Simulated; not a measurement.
Theory: DFT PBE, scalar-relativistic, plane waves, PAW. All cells share a 420 eV cutoff and Γ-centred k meshes spaced at most about 0.3 Å⁻¹ (about 0.25 or finer for metals, 2π included). No spin polarisation.

These are static total energies at zero pressure.

**Question.** Order these relaxed structures of Nb₂Te₅ by energy, lowest first, with the energy over the lowest of them.
A.

Space group P-3m1 (No. 164). a = 3.595 Å, b = 3.595 Å, c = 18.337 Å, α = 90.00°, β = 90.00°, γ = 120.00°
```json
{"atom": "Nb", "site": "2c", "symmetry": "3m.", "x": "0.0000", "y": "0.0000", "z": "0.7181"}
{"atom": "Te", "site": "2d", "symmetry": "3m.", "x": "0.6667", "y": "0.3333", "z": "0.8211"}
{"atom": "Te", "site": "2d", "symmetry": "3m.", "x": "0.3333", "y": "0.6667", "z": "0.6150"}
{"atom": "Te", "site": "1a", "symmetry": "-3m.", "x": "0.0000", "y": "0.0000", "z": "0.0000"}
```

B.

Space group Immm (No. 71). a = 3.682 Å, b = 8.908 Å, c = 11.222 Å, α = 90.00°, β = 90.00°, γ = 90.00°
```
atom  site  symmetry       x       y       z
  Nb    4j       mm2  0.0000  0.5000  0.7129
  Te    2a       mmm  0.0000  0.0000  0.0000
  Te    8l       m.. 0.5000  0.6757  0.1481
```

**Answer.** A (0 meV/atom), B (12 meV/atom). Counting Te atoms around Nb (those within 1.25 times the shortest such distance or 1.15 times the sum of covalent radii, 1.27 where that leaves under three): A has Nb 6; B has Nb 8. Both come from invented guesses. The lowest form computed isn't among them: it has space group P2_1/m (No. 11), 30.8 Å³/atom and lies 64 meV/atom below the best shown.

The k mesh leaves some 4 meV/atom of noise in the energy of each metallic cell. No dispersion correction is applied, so the spacing and binding between layers, chains or molecules are poorly described (P-3m1), and this can change margins and order among such cells. Spin–orbit coupling, which can matter for Te, is left out. Cells relaxed within their symmetry can be saddle points. Some types were kept out of the candidates beforehand, so the set may lack a known form.
